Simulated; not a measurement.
A free-standing chair-type functionalised monolayer of GeSnClCl, relaxed with r2SCAN. The sheet's in-plane cell has a = 4.463 Å, b = 4.463 Å (γ = 120.0°), and its outermost atoms lie 5.22 Å apart along the normal. Around Ge lie 1 Cl at 2.18 Å and 3 Sn at 2.67 Å; around Sn lie 1 Cl at 2.34 Å and 3 Ge at 2.67 Å; around Cl lie 1 Ge at 2.18 Å; around Cl lie 1 Sn at 2.34 Å.

```xyz
4
Lattice="4.4629 0.0000 0.0000 -2.2314 3.8650 0.0000 0.0000 0.0000 34.3607" Properties=species:S:1:pos:R:3 pbc="T T F"
Ge    0.0000    2.5766   10.3436
Sn    2.2314    1.2883    9.6455
Cl    0.0000    2.5766   12.5204
Cl    2.2314    1.2883    7.3050
```
Periodic in the plane only; c spans the vacuum.

3 runs of a plane-wave code on this cell differ in the functional (and in the settings that go with it). Levels are in eV from each run's valence top; v1 is the last filled band, c1 the first empty one.

Run A, mean stress 0.0 N/m (compression positive):

| point | v4 | v3 | v2 | v1 | c1 | c2 |
| --- | --- | --- | --- | --- | --- | --- |
| Γ | -2.63 | -2.63 | 0.00 | 0.00 | 0.51 | 2.77 |
| M | -3.00 | -2.79 | -2.75 | -1.02 | 1.97 | 4.08 |
| K | -3.14 | -2.76 | -2.73 | -1.86 | 4.50 | 4.59 |

Run B, mean stress -0.4 N/m (compression positive):

| point | v4 | v3 | v2 | v1 | c1 | c2 |
| --- | --- | --- | --- | --- | --- | --- |
| Γ | -2.11 | -2.11 | -0.28 | 0.00 | 0.00 | 1.81 |
| M | -2.55 | -2.32 | -2.27 | -0.87 | 1.22 | 3.07 |
| K | -2.62 | -2.34 | -2.25 | -1.57 | 3.43 | 3.52 |

Run C, mean stress 0.0 N/m (compression positive):

| point | v4 | v3 | v2 | v1 | c1 | c2 |
| --- | --- | --- | --- | --- | --- | --- |
| Γ | -2.26 | -2.26 | 0.00 | 0.00 | 0.12 | 2.27 |
| M | -2.68 | -2.44 | -2.42 | -0.93 | 1.56 | 3.54 |
| K | -2.75 | -2.47 | -2.39 | -1.67 | 3.94 | 4.07 |

Question: Match the runs to LDA, r2SCAN, HSE06.

Answer: A is HSE06, B is LDA, C is r2SCAN. In order of the gap: LDA 0, r2SCAN 0.12, HSE06 0.51 eV.

No spin polarisation and no zero-point or thermal motion; the cell was built from a prototype and may be hypothetical.

Spin-orbit coupling is left out, which matters wherever the heavy atoms make up the band edges.

The program warns that its thresholds are loose for a hybrid's stress.

The meshes of the hybrids are coarse, so their gaps aren't converged to the digits shown.

Timing: 6 timed runs behind this (inputs of 4 atoms) took 4.2 s to 4.4 min of wall time each (median 17 s), on 4 threads of Arm Neoverse V2. Of these: LDA single point, 4.2 s; r2SCAN single point, 11 s; r2SCAN relaxation, 74 s; HSE06 single point, 4.4 min. Launch command: `dft run input.yaml --threads 4 --pin off --max-ram 5529MiB --backend cpu --events-out ev --progress --plain --runs-dir out`. This isn't a like-for-like benchmark. The hosts were shared, so the times are rough. The program was a development build.
